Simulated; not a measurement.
Single point with PBE, no spin polarisation. Cutoff 420 eV, PAW datasets, 5×5×5 Γ-centred k mesh, fermi-dirac filling (width 0.0241 eV).

Computed maps in the lattice plane spanned by b (left to right, 7.19 Å, 22 points from zero) and c (bottom to top, 7.19 Å, 22 points from zero), 60° apart, at height 0.250 along a. The fields are smooth PAW ones with compensation charges, not the true ones near nuclei.

Valence density. Digits on a logarithmic scale: 0 up to 0.03 e/Å³, each further digit a factor of 1.6, 9 from 1.3 e/Å³ up:
```
4555543100124555544334
4677765310124677765433
5688887531124688887543
4688788753124688788754
4578747874213688658864
4468866885312478867875
3346888886411257888875
3234678876420135788875
3212456665320012466665
2111234444310001234444
2222222222211221112222
1344432111123344321111
2467765310124566543100
2478998631124678875310
2479999863124688887531
2369989985224688678753
2258998996323578648864
3136899997422468877875
3113689987421246888875
3211356776421134678875
3221123444321223456665
4333322222122333444544
```

ELF. Ten even steps from '0' (0.00) to '9' (0.90):
```
2478873000016887631111
3799998610038999985201
4898899960038998899621
3896128984017995039951
1697000997104995003983
1389400698401799100896
2159974799600389955897
4016999999610048999998
4002689998510003799998
2000047886200000147886
0000000232000110001331
0035420000002566410000
0389986100026899874000
0599999820038999998610
0599769981028997699960
0289602996007994008983
1069920698204897002997
3018996799400699401898
4002899999500269976898
3000168998300015899997
1000002553000001368874
1134310000002442113432
```

**Question.** The cell is Rb2TiBr6. Which atoms lie within 0.2 Å of this plane, and where (fractions of b and c)?

**Answer.** Rb at (0.25, 0.25), Br at (0.77, 0.23), Br at (0.77, 0.77), Br at (0.23, 0.77). The whole cell:
```yaml
crystal:
  lattice:
    - [0.00000, 5.08206, 5.08206]
    - [5.08206, 0.00000, 5.08206]
    - [5.08206, 5.08206, 0.00000]
  atoms:
    - { symbol: Ti, position: [0.00000, 0.00000, 0.00000] }
    - { symbol: Rb, position: [0.25000, 0.25000, 0.25000] }
    - { symbol: Rb, position: [0.75000, 0.75000, 0.75000] }
    - { symbol: Br, position: [0.76500, 0.23500, 0.23500] }
    - { symbol: Br, position: [0.23500, 0.76500, 0.23500] }
    - { symbol: Br, position: [0.23500, 0.76500, 0.76500] }
    - { symbol: Br, position: [0.76500, 0.23500, 0.76500] }
    - { symbol: Br, position: [0.23500, 0.23500, 0.76500] }
    - { symbol: Br, position: [0.76500, 0.76500, 0.23500] }
```

Origin: a known structure type with other elements, at an estimated volume, so it need not be a known compound. Caveats: atoms or cell far from equilibrium.

Time and hardware: the run behind this (9 atoms in its input) took 88 s (wall time) on one thread (processor not recorded). The program was a development build.
